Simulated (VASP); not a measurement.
# LaAs in VASP: one cell, several levels of theory

LaAs built on the zincblende prototype, under -0.6 % strain along z alone is computed at one geometry. Runs: PBE, r2SCAN. The results are then set beside those of the unnamed code for the same cell. This is a trial cell built on a prototype, not taken from a measured structure, and it needn't be the compound's ground state.

Program: VASP 6.6.1. PAW datasets, plane waves. No spin polarisation and no zero-point or thermal motion; the cell was built from a prototype and may be hypothetical.

## 1. The structure to begin with

The cell comes from an earlier relaxation with r2SCAN in another program, then strained, with the atoms relaxed again.

Space group I-4m2 (No. 119), tetragonal; a = 4.809 Å, c = 6.761 Å in the conventional setting, 39.08 Å³ an atom. La has 4 As at 2.94 Å; As has 4 La at 2.94 Å.

The structure in full:

Space group I-4m2 (No. 119). a = 4.809 Å, b = 4.809 Å, c = 6.761 Å, α = 90.00°, β = 90.00°, γ = 90.00°
```tsv
atom	site	symmetry	x	y	z
La	2a	-4m2	0.0000	0.0000	0.0000
As	2c	-4m2	0.0000	0.5000	0.2500
```

## 2. PBE

INCAR reads:

```
ENCUT = 520.000000
SIGMA = 0.020000
EDIFF = 1.00e-07
GGA = PE
PREC = Accurate
IBRION = -1
ISIF = 2
ISMEAR = -1
NBANDS = 15
NELM = 120
NSW = 0
LASPH = .TRUE.
LCHARG = .FALSE.
LWAVE = .FALSE.
LREAL = .FALSE.
```

KPOINTS reads:

```
KPOINTS created by Atomic Simulation Environment
0
Gamma
6 6 6
0 0 0
```

KPOINTS_OPT reads:

```
special points
6
Reciprocal
0.0000000000 0.0000000000 0.0000000000 1
-0.5000000000 -0.5000000000 0.0000000000 1
-0.3750000000 -0.3750000000 0.2500000000 1
-0.3750000000 0.0000000000 0.3750000000 1
0.0000000000 0.0000000000 0.5000000000 1
-0.5000000000 -0.2500000000 0.2500000000 1
```

POSCAR reads:

```
La As
 1.0000000000000000
     0.0000000000000000    3.4001315603000002    3.3804107972000002
     3.4001315603000002    0.0000000000000000    3.3804107972000002
     3.4001315603000002    3.4001315603000002    0.0000000000000000
 La  As
   1   1
Cartesian
  0.0000000000000000  0.0000000000000000  0.0000000000000000
  1.7000657801500001  1.7000657801500001  1.6902053986000001
```

Potentials: the recommended PBE PAW datasets, 16 valence electrons in the neutral cell.

Launch:

```console
> mpirun -np 1 vasp_std
```

Standard output, without the iteration lines:

```text
POSCAR found type information on POSCAR LaAs
 POSCAR found :  2 types and       2 ions
 LDA part: xc-table for (Slater+PW92), standard interpolation
 POSCAR, INCAR and KPOINTS ok, starting setup
 FFT: planning ... GRIDC
 FFT: planning ... GRID_SOFT
 FFT: planning ... GRID
 WAVECAR not read
 entering main loop
 Start KPOINTS_OPT (optional k-point list driver)
k-point batch [1-6\6]
```

OSZICAR:

```text
N       E                     dE             d eps       ncg     rms          rms(c)
DAV:   1     0.141560032446E+03    0.14156E+03   -0.55476E+03   900   0.121E+03
DAV:   2     0.581675496953E+01   -0.13574E+03   -0.12420E+03  1174   0.182E+02
DAV:   3    -0.115796282040E+02   -0.17396E+02   -0.16955E+02  1249   0.113E+02
DAV:   4    -0.123838623024E+02   -0.80423E+00   -0.79992E+00  1699   0.184E+01
DAV:   5    -0.124063711672E+02   -0.22509E-01   -0.22493E-01  1172   0.290E+00    0.391E+00
DAV:   6    -0.117720504391E+02    0.63432E+00   -0.18576E+00  1434   0.544E+00    0.220E+00
DAV:   7    -0.117133604955E+02    0.58690E-01   -0.31140E-01  1569   0.285E+00    0.105E+00
DAV:   8    -0.117256614510E+02   -0.12301E-01   -0.58954E-02  1584   0.215E+00    0.318E-01
DAV:   9    -0.117278913994E+02   -0.22299E-02   -0.16086E-02  1768   0.128E+00    0.141E-01
DAV:  10    -0.117275047227E+02    0.38668E-03   -0.31766E-03  1477   0.373E-01    0.701E-02
DAV:  11    -0.117277101081E+02   -0.20539E-03   -0.32056E-04  1180   0.102E-01    0.935E-03
DAV:  12    -0.117277219375E+02   -0.11829E-04   -0.31518E-05  1355   0.349E-02    0.442E-03
DAV:  13    -0.117277246991E+02   -0.27617E-05   -0.89954E-06  1461   0.212E-02    0.195E-03
DAV:  14    -0.117277247772E+02   -0.78022E-07   -0.13965E-06  1576   0.969E-03    0.576E-04
DAV:  15    -0.117277248680E+02   -0.90882E-07   -0.10904E-07  1061   0.215E-03
   1 F= -.11727725E+02 E0= -.11727725E+02  d E =-.385179E-12
       N       E                     dE             ncg
DAV:   1     0.891217373693E+03   -0.22922E+04      188
DAV:   2     0.134591055350E+03   -0.75663E+03      228
DAV:   3     0.522156526641E+02   -0.82375E+02      248
DAV:   4     0.474174798548E+02   -0.47982E+01      338
DAV:   5     0.473126068352E+02   -0.10487E+00      260
DAV:   6     0.473034286993E+02   -0.91781E-02      316
DAV:   7     0.473031423458E+02   -0.28635E-03      238
DAV:   8     0.473031092897E+02   -0.33056E-04      323
DAV:   9     0.473031085224E+02   -0.76726E-06      272
DAV:  10     0.473031084467E+02   -0.75743E-07      259
```

The lines after F= are the extra pass for the points of KPOINTS_OPT, at fixed density; their E is not a total energy.

Parts of OUTCAR:

```text
k-points           NKPTS =     30   k-points in BZ     NKDIM =     30   number of bands    NBANDS=     15

   NELECT =      16.0000    total number of electrons

   dimension x,y,z NGX =    36 NGY =   36 NGZ =   36
   dimension x,y,z NGXF=    72 NGYF=   72 NGZF=   72

  energy-cutoff  :      520.00
  volume of cell :       78.16
      direct lattice vectors                 reciprocal lattice vectors
     0.000000000  3.400131560  3.380410797    -0.147053133  0.147053133  0.147911017
     3.400131560  0.000000000  3.380410797     0.147053133 -0.147053133  0.147911017
     3.400131560  3.400131560  0.000000000     0.147053133  0.147053133 -0.147911017

 k-points in reciprocal lattice and weights: KPOINTS created by Atomic Simulation Env
   0.00000000  0.00000000  0.00000000       0.005
   0.16666667  0.00000000  0.00000000       0.037
   0.33333333  0.00000000  0.00000000       0.037
   0.50000000  0.00000000  0.00000000       0.019
   0.16666667  0.16666667  0.00000000       0.009
   0.33333333  0.16666667  0.00000000       0.037
   0.50000000  0.16666667  0.00000000       0.037
  -0.33333333  0.16666667  0.00000000       0.037
[... 22 more k-points ...]

 E-fermi :   3.7891

 k-point     1 :       0.0000    0.0000    0.0000
  band No.  band energies     occupation
      1     -28.8243      2.00000
      2     -12.4940      2.00000
      3     -12.4936      2.00000
      4     -12.4936      2.00000
      5      -5.7386      2.00000
      6       2.1030      2.00000
      7       2.1030      2.00000
      8       2.1104      2.00000
      9       4.8410      0.00000
     10       5.9038      0.00000
     11       5.9038      0.00000
     12       5.9077      0.00000
     13       6.0536      0.00000
     14       6.0536      0.00000
     15       6.0547      0.00000

 k-point     2 :       0.1667    0.0000    0.0000
  band No.  band energies     occupation
      1     -28.8214      2.00000
      2     -12.5625      2.00000
      3     -12.5014      2.00000
      4     -12.5014      2.00000
      5      -5.6067      2.00000
      6       1.9260      2.00000
      7       2.2086      2.00000
      8       2.2156      2.00000
      9       5.2766      0.00000
     10       5.8028      0.00000
     11       5.8156      0.00000
     12       5.8874      0.00000
     13       6.0068      0.00000
     14       6.0093      0.00000
     15       6.0554      0.00000

 k-point     3 :       0.3333    0.0000    0.0000
  band No.  band energies     occupation
      1     -28.8157      2.00000
      2     -12.6937      2.00000
      3     -12.5171      2.00000
      4     -12.5163      2.00000
      5      -5.3618      2.00000
      6       1.9236      2.00000
      7       2.3955      2.00000
      8       2.4083      2.00000
      9       5.5788      0.00000
     10       5.7460      0.00000
     11       5.7536      0.00000
     12       5.8591      0.00000
     13       6.0080      0.00000
     14       6.0087      0.00000
     15       6.0584      0.00000

 k-point     4 :       0.5000    0.0000    0.0000
  band No.  band energies     occupation
      1     -28.8128      2.00000
      2     -12.7564      2.00000
      3     -12.5248      2.00000
      4     -12.5238      2.00000
      5      -5.2499      2.00000
      6       2.0957      2.00000
      7       2.4712      2.00000
      8       2.4875      2.00000
      9       5.5923      0.00000
     10       5.7744      0.00000
     11       5.7847      0.00000
     12       5.7877      0.00000
     13       6.0156      0.00000
     14       6.0163      0.00000
     15       6.0599      0.00000

 k-point     5 :       0.1667    0.1667    0.0000
  band No.  band energies     occupation
      1     -28.8204      2.00000
      2     -12.5680      2.00000
      3     -12.5128      2.00000
      4     -12.5128      2.00000
      5      -5.5627      2.00000
      6       1.7614      2.00000
      7       2.3197      2.00000
      8       2.3197      2.00000
      9       5.3410      0.00000
     10       5.5430      0.00000
     11       5.9312      0.00000
     12       5.9324      0.00000
     13       5.9324      0.00000
     14       6.0685      0.00000
     15       6.0687      0.00000

[... the tables of k-points 6 to 30 left out ...]

  Total        0.1915963      0.1915963      0.1974993      0.0000000      0.0000000      0.0000000
  in kB        3.9274151      3.9274151      4.0484166      0.0000000      0.0000000      0.0000000
  external PRESSURE =       3.9677490 kB  Pullay stress =       0.0000000 kB

 POSITION                                       TOTAL-FORCE (eV/Angst)
 -----------------------------------------------------------------------------------
      0.00000      0.00000      0.00000         0.000000      0.000000     -0.000000
      1.70007      1.70007      1.69021        -0.000000     -0.000000      0.000000
 -----------------------------------------------------------------------------------
    total drift:                                0.000000      0.000000     -0.000000

  FREE ENERGIE OF THE ION-ELECTRON SYSTEM (eV)
  ---------------------------------------------------
  free  energy   TOTEN  =       -11.7277248680 eV

  energy  without entropy=      -11.7277248680  energy(sigma->0) =      -11.72772487
```

Hardware: 1 MPI rank of Intel Xeon Platinum 8488C, shared host.

The levels at the points of KPOINTS_OPT are read from vasprun.xml.

Levels at the named points, in eV from the top of band v (v: the last filled band by count, c: the next):

```csv
point,v−1,v,c,c+1
Γ,-1.17,-1.17,1.56,2.63
X,-0.03,-0.03,1.52,2.46
U,-0.41,-0.28,1.46,2.51
K,-0.41,-0.27,1.46,2.51
L,-0.81,-0.79,2.31,2.50
W,-0.99,-0.01,1.43,2.45
```

PBE gives an indirect gap of 1.43 eV, from (-0.33, 0.17, 0.50) to W; the least direct gap is 1.44 eV. The pressure is 0.40 GPa; the forces vanish within 0.01 eV/Å.

## 3. r2SCAN

INCAR reads:

```
ENCUT = 520.000000
SIGMA = 0.010000
EDIFF = 1.00e-07
ALGO = Normal
METAGGA = R2SCAN
PREC = Accurate
IBRION = -1
ISIF = 2
ISMEAR = 0
NBANDS = 15
NELM = 120
NSW = 0
LASPH = .TRUE.
LCHARG = .FALSE.
LWAVE = .FALSE.
LREAL = .FALSE.
```

KPOINTS is that of step 2.

KPOINTS_OPT is that of step 2.

POSCAR is that of step 2.

Launch:

```console
> mpirun -np 1 vasp_std
```

Standard output, without the iteration lines:

```text
POSCAR found type information on POSCAR LaAs
 POSCAR found :  2 types and       2 ions
 -----------------------------------------------------------------------------
|                                                                             |
|                                                                             |
|     You enforced a specific xc type in the INCAR file but a different       |
|     I HOPE YOU KNOW WHAT YOU ARE DOING!                                     |
|                                                                             |
 -----------------------------------------------------------------------------

 LDA part: xc-table for (None), standard interpolation
 POSCAR, INCAR and KPOINTS ok, starting setup
 FFT: planning ... GRIDC
 FFT: planning ... GRID_SOFT
 FFT: planning ... GRID
 WAVECAR not read
 entering main loop
 Start KPOINTS_OPT (optional k-point list driver)
k-point batch [1-6\6]
```

OSZICAR (excerpt; [...] marks lines left out):

```text
N       E                     dE             d eps       ncg     rms          rms(c)
DAV:   1     0.108635387325E+03    0.10864E+03   -0.57280E+03   900   0.125E+03
DAV:   2    -0.332233264765E+02   -0.14186E+03   -0.13065E+03  1176   0.191E+02
DAV:   3    -0.510031143576E+02   -0.17780E+02   -0.17490E+02  1302   0.115E+02
DAV:   4    -0.517395299363E+02   -0.73642E+00   -0.73383E+00  1726   0.177E+01
DAV:   5    -0.517628690156E+02   -0.23339E-01   -0.23325E-01  1221   0.307E+00    0.429E+00
DAV:   6    -0.470816824328E+02    0.46812E+01   -0.20889E+00  1413   0.833E+00    0.260E+00
DAV:   7    -0.471114766384E+02   -0.29794E-01   -0.13701E+00  1546   0.577E+00    0.125E+00
DAV:   8    -0.471162676092E+02   -0.47910E-02   -0.25019E-01  1586   0.345E+00    0.654E-01
DAV:   9    -0.471199804304E+02   -0.37128E-02   -0.39847E-02  1626   0.123E+00    0.280E-01
DAV:  10    -0.471185923021E+02    0.13881E-02   -0.66906E-03  1697   0.768E-01    0.131E-01
[... 7 lines left out ...]
   1 F= -.47118743E+02 E0= -.47118743E+02  d E =-.223927E-17
[... 1 lines left out ...]
DAV:   1     0.885920818333E+03   -0.22975E+04      188
DAV:   2     0.843908371760E+02   -0.80153E+03      228
DAV:   3    -0.236697615099E+01   -0.86758E+02      255
DAV:   4    -0.587175847722E+01   -0.35048E+01      314
DAV:   5    -0.619444071885E+01   -0.32268E+00      268
DAV:   6    -0.620438516963E+01   -0.99445E-02      314
DAV:   7    -0.620487875582E+01   -0.49359E-03      261
DAV:   8    -0.620492159861E+01   -0.42843E-04      314
DAV:   9    -0.620492515802E+01   -0.35594E-05      246
DAV:  10    -0.620492525956E+01   -0.10154E-06      236
DAV:  11    -0.620492526649E+01   -0.69305E-08      181
```

OUTCAR, selected sections:

```text
k-points           NKPTS =     30   k-points in BZ     NKDIM =     30   number of bands    NBANDS=     15

   NELECT =      16.0000    total number of electrons

   dimension x,y,z NGX =    36 NGY =   36 NGZ =   36
   dimension x,y,z NGXF=    72 NGYF=   72 NGZF=   72

  energy-cutoff  :      520.00
  volume of cell :       78.16
      direct lattice vectors                 reciprocal lattice vectors
     0.000000000  3.400131560  3.380410797    -0.147053133  0.147053133  0.147911017
     3.400131560  0.000000000  3.380410797     0.147053133 -0.147053133  0.147911017
     3.400131560  3.400131560  0.000000000     0.147053133  0.147053133 -0.147911017

 k-points in reciprocal lattice and weights: KPOINTS created by Atomic Simulation Env
   0.00000000  0.00000000  0.00000000       0.005
   0.16666667  0.00000000  0.00000000       0.037
   0.33333333  0.00000000  0.00000000       0.037
   0.50000000  0.00000000  0.00000000       0.019
   0.16666667  0.16666667  0.00000000       0.009
   0.33333333  0.16666667  0.00000000       0.037
   0.50000000  0.16666667  0.00000000       0.037
  -0.33333333  0.16666667  0.00000000       0.037
[... 22 more k-points ...]

 E-fermi :   3.1650

 k-point     1 :       0.0000    0.0000    0.0000
  band No.  band energies     occupation
      1     -30.0196      2.00000
      2     -13.2427      2.00000
      3     -13.2421      2.00000
      4     -13.2421      2.00000
      5      -6.2406      2.00000
      6       1.9006      2.00000
      7       1.9006      2.00000
      8       1.9080      2.00000
      9       5.0867      0.00000
     10       6.2433      0.00000
     11       6.2433      0.00000
     12       6.2479      0.00000
     13       6.3874      0.00000
     14       6.4233      0.00000
     15       6.4240      0.00000

 k-point     2 :       0.1667    0.0000    0.0000
  band No.  band energies     occupation
      1     -30.0163      2.00000
      2     -13.3159      2.00000
      3     -13.2506      2.00000
      4     -13.2505      2.00000
      5      -6.1031      2.00000
      6       1.7478      2.00000
      7       2.0109      2.00000
      8       2.0180      2.00000
      9       5.5308      0.00000
     10       6.0623      0.00000
     11       6.0808      0.00000
     12       6.2254      0.00000
     13       6.3570      0.00000
     14       6.3605      0.00000
     15       6.4252      0.00000

 k-point     3 :       0.3333    0.0000    0.0000
  band No.  band energies     occupation
      1     -30.0099      2.00000
      2     -13.4560      2.00000
      3     -13.2673      2.00000
      4     -13.2667      2.00000
      5      -5.8475      2.00000
      6       1.7626      2.00000
      7       2.2095      2.00000
      8       2.2225      2.00000
      9       5.8512      0.00000
     10       6.0176      0.00000
     11       6.0266      0.00000
     12       6.1962      0.00000
     13       6.3647      0.00000
     14       6.3654      0.00000
     15       6.4285      0.00000

 k-point     4 :       0.5000    0.0000    0.0000
  band No.  band energies     occupation
      1     -30.0067      2.00000
      2     -13.5229      2.00000
      3     -13.2756      2.00000
      4     -13.2746      2.00000
      5      -5.7305      2.00000
      6       1.9346      2.00000
      7       2.2925      2.00000
      8       2.3090      2.00000
      9       5.8457      0.00000
     10       6.0997      0.00000
     11       6.1009      0.00000
     12       6.1037      0.00000
     13       6.3725      0.00000
     14       6.3730      0.00000
     15       6.4301      0.00000

 k-point     5 :       0.1667    0.1667    0.0000
  band No.  band energies     occupation
      1     -30.0152      2.00000
      2     -13.3220      2.00000
      3     -13.2626      2.00000
      4     -13.2626      2.00000
      5      -6.0573      2.00000
      6       1.5825      2.00000
      7       2.1260      2.00000
      8       2.1260      2.00000
      9       5.5651      0.00000
     10       5.7713      0.00000
     11       6.2540      0.00000
     12       6.2801      0.00000
     13       6.2801      0.00000
     14       6.4306      0.00000
     15       6.4333      0.00000

[... the tables of k-points 6 to 30 left out ...]

  Total        0.0940473      0.0940473      0.1022539      0.0000000      0.0000000      0.0000000
  in kB        1.9278180      1.9278180      2.0960394      0.0000000      0.0000000      0.0000000
  external PRESSURE =       1.9838918 kB  Pullay stress =       0.0000000 kB

 POSITION                                       TOTAL-FORCE (eV/Angst)
 -----------------------------------------------------------------------------------
      0.00000      0.00000      0.00000         0.000000      0.000000     -0.000000
      1.70007      1.70007      1.69021        -0.000000     -0.000000      0.000000
 -----------------------------------------------------------------------------------
    total drift:                                0.000000      0.000000      0.000000

  FREE ENERGIE OF THE ION-ELECTRON SYSTEM (eV)
  ---------------------------------------------------
  free  energy   TOTEN  =       -47.1187425009 eV

  energy  without entropy=      -47.1187425009  energy(sigma->0) =      -47.11874250
```

Hardware: 1 MPI rank of Intel Xeon Platinum 8488C, shared host.

The levels at the points of KPOINTS_OPT are read from vasprun.xml.

Band energies at the special points (eV, zero at the top of v, the last band that the electrons fill by count):

```csv
point,v−1,v,c,c+1
Γ,-1.21,-1.20,1.98,3.13
X,-0.03,-0.03,1.77,2.92
U,-0.40,-0.28,1.72,2.99
K,-0.40,-0.27,1.72,2.98
L,-0.82,-0.80,2.74,2.99
W,-0.96,-0.01,1.68,2.86
```

r2SCAN gives an indirect gap of 1.68 eV, from (-0.33, 0.17, 0.50) to W; the least direct gap is 1.69 eV. The pressure is 0.20 GPa; the forces vanish within 0.01 eV/Å.

## 4. Summary

| level | gap (eV) | pressure (GPa) | unnamed code: gap (eV) | unnamed code: pressure (GPa) |
| --- | --- | --- | --- | --- |
| PBE | 1.43 | 0.40 | 1.44 | 0.40 |
| r2SCAN | 1.68 | 0.20 | 1.68 | 0.26 |

In words: The gap runs from 1.43 eV (PBE) to 1.68 eV (r2SCAN). Spin-orbit coupling is left out, though the cell holds La (Z = 57); in an element this heavy it can shift bands and gaps by tenths of an eV. The two programs agree on the gap within 0.02 eV, far less than the spread between functionals. The two codes have different PAW datasets and cutoffs. VASP's cell holds 16 valence electrons and the unnamed code's 26.

Wall time of the runs with 2 atoms in the input: PBE single point, 82 s; r2SCAN single point, 4.6 min. They ran on one MPI rank of Intel Xeon Platinum 8488C. Each time covers all that its run computed. The machines were shared, so the times are rough.
